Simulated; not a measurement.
# Is this InGa2As3 stable against decomposition?

The calculation used DFT PBE, scalar-relativistic, plane waves, PAW. All cells share a 420 eV cutoff and Γ-centred k meshes spaced at most about 0.3 Å⁻¹ (about 0.25 or finer for metals, 2π included). No spin polarisation.

Energies over the elements count from the elements' standard structures at the same level, with no fitted energy shifts.

Temperature and zero-point effects are left out. For metals, differences of a few meV/atom aren't resolved. The reference form of As is held partly by dispersion forces, which this level lacks.

The competitors are the elements and 9 reference phases of this chemical system (from databases or known types, among them Ga3As, GaAs, In2GaAs3, In3As, In3Ga, InAs, InGa, InGa3), relaxed at the same level; other known phases may be missing.

The candidate was reached from: In and Ga ordered on zinc blende sites.

```
In Ga As
1.0
    -2.07908    2.07908    8.88284
     2.07908   -2.07908    8.88284
     2.07908    2.07908   -8.88284
In Ga As
1 2 3
Direct
  0.75000 0.25000 0.50000
  0.42063 0.92063 0.50000
  0.07937 0.57937 0.50000
  0.84200 0.84200 0.00000
  0.50000 0.50000 0.00000
  0.15800 0.15800 0.00000
```

The lowest competing mixture at this composition:

```tsv
phase	space group	source	share of atoms	ΔE_f (eV/atom)
GaAs	F-43m (No. 216)	COD	0.6667	-0.352
InAs	F-43m (No. 216)	Materials Project	0.3333	-0.244
```

Problem. What are the hull's energy here, the candidate's formation energy and its margin?

Solution. The hull lies at -0.316 eV/atom, the weighted sum of the last column. The candidate has -0.299 eV/atom, which is 17 meV/atom above it (18 meV/atom from unrounded values). The candidate matches no cell in the subsets of the Crystallography Open Database and the Materials Project at hand. That margin is within the range where metastable phases are often made. Whether it is a true minimum wasn't tested by phonons.
